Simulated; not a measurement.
# TiW, all-electron reference calculation

This is artificial TiW built from the rock-salt structure (cell doubled) and then distorted, one atom being moved towards a neighbour.

Computed with a development build, DFT, PBE, all-electron full-potential LAPW, scalar-relativistic, point nucleus. Brillouin zone: 1×3×3 Γ-centred, Fermi–Dirac smearing of 0.15 eV; a denser mesh would shift the values. In metals such a mesh can move stress, forces and moments by their own size. The run is spin-unpolarised. Labels count atoms in the order given.

Extended XYZ with forces in eV/Å (energy in eV, pressure in GPa):

```xyz
4
Lattice="-4.9973 0.3711 5.2304 -0.0819 2.7488 2.7188 -2.6382 2.7847 0.0460" Properties=species:S:1:pos:R:3:forces:R:3 pbc="T T T" free_energy=-925001.4118 pressure=2.90
W    -5.4841    2.8517    3.4166   -1.0040   -0.7877    0.0492
Ti   -8.2426    5.6063    6.0821    2.2997    0.4337   -0.1595
W    -7.9461    2.9550    6.0008   -2.1767   -0.2303    0.5561
Ti  -10.6005    5.8184    8.7251    0.8810    0.5843   -0.4458
```

Stress xx yy zz yz xz xy in GPa, positive in compression: 13.91 -3.32 -1.89 2.98 2.97 -7.92.

Question: The same cell and mesh under LDA (PW92): what changes?

Answer: Against PBE, the pressure goes down by 10.03 GPa to -7.13 GPa, and the forces move by 0.152 eV/Å (r.m.s. over the atoms).

Forces (eV/Å): W1 (-0.922, -0.719, 0.085); Ti2 (2.082, 0.424, -0.204); W3 (-2.011, -0.268, 0.567); Ti4 (0.851, 0.562, -0.448).
